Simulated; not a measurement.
# Band table of C (begun as buckled honeycomb sheet, now flat)

```yaml
crystal:
  lattice:
    - [2.39252, 0.00000, 0.00000]
    - [-1.19626, 2.07198, 0.00000]
    - [0.00000, 0.00000, 16.00000]
  atoms:
    - { symbol: C, position: [0.33333, 0.66667, 0.50000] }
    - { symbol: C, position: [0.66667, 0.33333, 0.50000] }
```

The layer was relaxed from a prototype, whose stability wasn't tested.

Level of theory: DFT with PBE, scalar-relativistic, in the program; a Γ-centred 18×18×1 k mesh, Fermi–Dirac smearing of 0.05 eV, no spin polarisation. LAPW: all electrons, basis error target 1 meV/atom.

This run: both vectors of the relaxed plane scaled by 0.97.

Path points, in fractions of the reciprocal vectors: Γ (0.000, 0.000, 0.000), M (0.500, 0.000, 0.000), K (0.333, 0.333, 0.000). Levels in eV from the Fermi level; bands 3 to 8, counted from the lowest band of the run. The gap is zero.

```
# k(1/Å) point b3 b4 b5 b6 b7 b8
0.000 Γ -20.26 -8.25 -3.01 -3.01 2.96 3.84
0.379 - -19.87 -7.78 -4.44 -3.78 3.50 4.38
0.758 - -18.72 -7.59 -6.39 -5.20 5.09 5.98
1.137 - -16.83 -11.04 -6.29 -4.25 4.04 7.71
1.516 M -14.59 -13.84 -6.68 -2.54 1.71 8.28
1.735 - -14.49 -13.72 -7.23 -2.38 1.68 9.03
1.954 - -14.16 -13.39 -8.59 -1.90 1.52 10.93
2.173 - -13.62 -12.89 -10.23 -1.10 1.01 11.10
2.392 K -12.87 -12.87 -11.25 0.00 0.00 10.74
2.829 - -15.73 -10.75 -9.43 -2.98 3.05 9.31
3.267 - -18.21 -7.90 -6.69 -5.78 5.80 6.70
3.705 - -19.74 -7.62 -4.75 -4.12 3.67 4.56
4.142 Γ -20.26 -8.25 -3.01 -3.01 2.96 3.84
```

Run time: the run behind this (2 atoms in its input) took 18 s on one thread of Intel Xeon 6975P-C (Granite Rapids), with a peak memory of 0.74 GiB. Command: `dft run input.yaml --threads 1 --pin off --max-ram 3584MiB --backend cpu --events-out ev --progress --plain --runs-dir out`. The host was shared with other jobs. The program was a development build.
